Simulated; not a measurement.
## VIr with and without relativity

```xyz
2
Lattice="2.7498 0.0000 0.0000 0.0000 2.7498 0.0000 0.0000 0.0000 3.6747" Properties=species:S:1:pos:R:3 pbc="T T T"
V     1.3749    1.3749    1.8373
Ir    0.0000    0.0000    0.0000
```

The cell comes from a relaxation on PAW files under the same functional, begun from a database entry that needn't be the ground state.

All-electron LAPW under PBE, with a Γ-centred 15×15×11 k mesh, Fermi–Dirac smearing of 0.05 eV, spin-polarised from start moments V1 1.5 μB. The basis error target is 0.5 meV/atom. The same cell is solved at each level of relativity (Schrödinger's equation, the scalar-relativistic one), and each level may then relax the cell.

The elements are taken as Ir fcc, V bcc, each relaxed on PAW files under the same functional and computed by the same method as the compound; zero-point and thermal terms are left out. Formation energies keep the scalar-relativistic cells of compound and elements, so at the other levels neither side is at rest.

The start moments died away, and the runs ended non-magnetic.

Spin–orbit coupling wasn't run.

```csv
level,P at the cell (GPa),gap (eV),ΔE(formation) at the fixed cells (eV/atom),relaxed V (Å³/atom)
scalar-relativistic,-0.02,0.00,-0.500,13.89
non-relativistic,?,0.00,-0.342,14.97
```

Question: Give the missing entry: row "non-relativistic", column "P at the cell (GPa)".

Answer: 19.08.

Question: Does scalar relativity shrink or swell this crystal?

Answer: It shrinks it by 7.2 % in volume against the non-relativistic cell.

Question: How do the Löwdin populations move when relativity is switched off?

Answer: V 4s 0.88 → 0.85, Ir 6s 1.02 → 0.87, Ir 5d 7.91 → 8.16 electrons an atom. The projections hold only the shells that the free atoms fill, so charge of other character is partly counted to these shells and partly left out.

Timing: 4 timed runs behind this (inputs of 2 atoms) needed 4.3 to 15 min of wall time each, on one thread of Arm Neoverse V1. Launch command: `dft run input.yaml --threads 1 --pin off --max-ram 2048MiB --backend cpu --events-out ev --progress --plain --runs-dir out`. The hosts were shared, and the program was a development build.
